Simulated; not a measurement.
**Mg₇Se: a bulk modulus from differences**

The cell was found from a structure generator's guess, not taken from experiment.

Level of theory: DFT PBE, scalar-relativistic, plane waves, PAW. The final run on the 8-atom cell used 420 eV, a Γ-centred 6×6×6 mesh, 0.10 eV smearing and no spin polarisation.

```
Mg Se
1.0
     0.00000    4.46937    4.46937
     4.46937    0.00000    4.46937
     4.46937    4.46937    0.00000
Mg Se
7 1
Cartesian
  2.2347 2.2347 0.0000
  2.2347 4.4694 2.2347
  4.4694 2.2347 2.2347
  2.2347 2.2347 4.4694
  2.2347 0.0000 2.2347
  0.0000 2.2347 2.2347
  4.4694 4.4694 4.4694
  0.0000 0.0000 0.0000
```

The cell was set to several volumes, with shape and atoms relaxed at each where symmetry leaves them free. Pressure is positive in compression, and energies count from the lowest row. No row has a gap on its mesh.

| row | V (Å³/atom) | P (GPa) | ΔE (meV/atom) |
| --- | --- | --- | --- |
| 1 | 19.641 | 6.45 | 48.5 |
| 2 | 20.311 | ? | ? |
| 3 | 20.980 | 2.74 | 10.9 |
| 4 | 21.650 | 1.27 | 2.6 |
| 5 | 22.319 | 0.00 | 0.0 |
| 6 | 22.989 | -1.09 | 2.3 |
| 7 | 23.658 | -2.04 | 8.9 |
| 8 | 24.551 | -3.09 | 23.2 |

Question: Find B = −V·ΔP/ΔV from rows 4 and 6 and from rows 1 and 3, and from the two its slope B′ and its value B0 at zero pressure.

Answer: Rows 4 and 6 give −(21.650 + 22.989)/2 × (-1.09 − (1.27))/(22.989 − 21.650) = 39.3 GPa at a mean pressure of 0.09 GPa. Rows 1 and 3 give −(19.641 + 20.980)/2 × (2.74 − (6.45))/(20.980 − 19.641) = 56.3 GPa at a mean pressure of 4.60 GPa. So B′ = (56.3 − 39.3)/(4.60 − (0.09)) = 3.77 and B0 = 39.3 − 3.77 × (0.09) = 39.0 GPa. A third-order Birch–Murnaghan fit to all the energies gives B0 = 39.2 GPa and B′ = 3.9.

Question: Estimate the pressure and energy of row 2.

Answer: From row 5, V0 = 22.319 × (1 + (0.00)/39.0) = 22.319 Å³/atom. Murnaghan's form P = (B0/B′)·[(V0/V)^B′ − 1] gives (39.0/3.77) × [(22.319/20.311)^3.77 − 1] = 4.41 GPa; the computed pressure is 4.45 GPa, so the estimate is off by -0.04 GPa. The work of compression from row 3, with the mean of the two pressures, gives ΔE = 10.9 + (4.41 + 2.74)/2 × (20.980 − 20.311)/160.2 × 1000 = 25.8 meV/atom (1 eV/Å³ = 160.2 GPa); the computed value is 25.9 meV/atom.

All volumes keep the k mesh of the relaxed cell. A later test with randomly moved atoms came back to the same energy, though modes that don't fit the test's cell weren't probed.

Wall time of the runs with 8 atoms in the input, where recorded: PBE single point (7 runs), 2.9 to 4.9 s each; PBE cell relaxation (2 runs), 8.9 to 11 s each. They ran on one thread of Intel Xeon 6975P-C (Granite Rapids). Launch command: `dft run input.yaml --threads 1 --pin off --max-ram 2560MiB --backend cpu --events-out ev --progress --plain --runs-dir out`. This isn't a like-for-like benchmark. The hosts were shared, so the times are rough. The program was a development build.
